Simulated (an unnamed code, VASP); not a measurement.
Hg: VASP beside the unnamed code

```
Hg
1.0
     0.00000    3.83039    3.83039
     3.83039    0.00000    3.83039
     3.83039    3.83039    0.00000
Hg
2
Direct
  0.50000 0.50000 0.50000
  0.75000 0.75000 0.75000
```

Alike in both runs: functional PBE; k mesh 8 × 8 × 8; occupations gaussian, width 0.02 eV; no spin polarisation.

The unnamed code relaxed the structure, and its values are those at the end. VASP's run is a single point on that final structure, the one shown.

|  | VASP | unnamed code |
| --- | --- | --- |
| version | VASP 6.6.1 | unnamed code |
| potentials or method | VASP PAW PBE potentials, release 64 (Hg) | scalar-relativistic, plane waves, PAW |
| plane-wave cutoff (eV) | 520 | 420 |
| valence electrons in the cell | 24 | 40 |

|  | VASP | unnamed code | unnamed code less VASP |
| --- | --- | --- | --- |
| gap on the k mesh at the Fermi level (eV) | 0.48 | 0.47 | -0.011 |
| least direct gap on the mesh (eV) | 2.98 | 2.97 | -0.010 |
| pressure (GPa) | 0.0 | 0.0 | 0.00 |

The two sets of potentials don't hold the same shells in valence.

Caveats: spin-orbit coupling is left out, which moves the levels of the heavy elements. A k mesh can miss the band edges. PBE gaps usually lie below the measured ones, often by a third to a half.
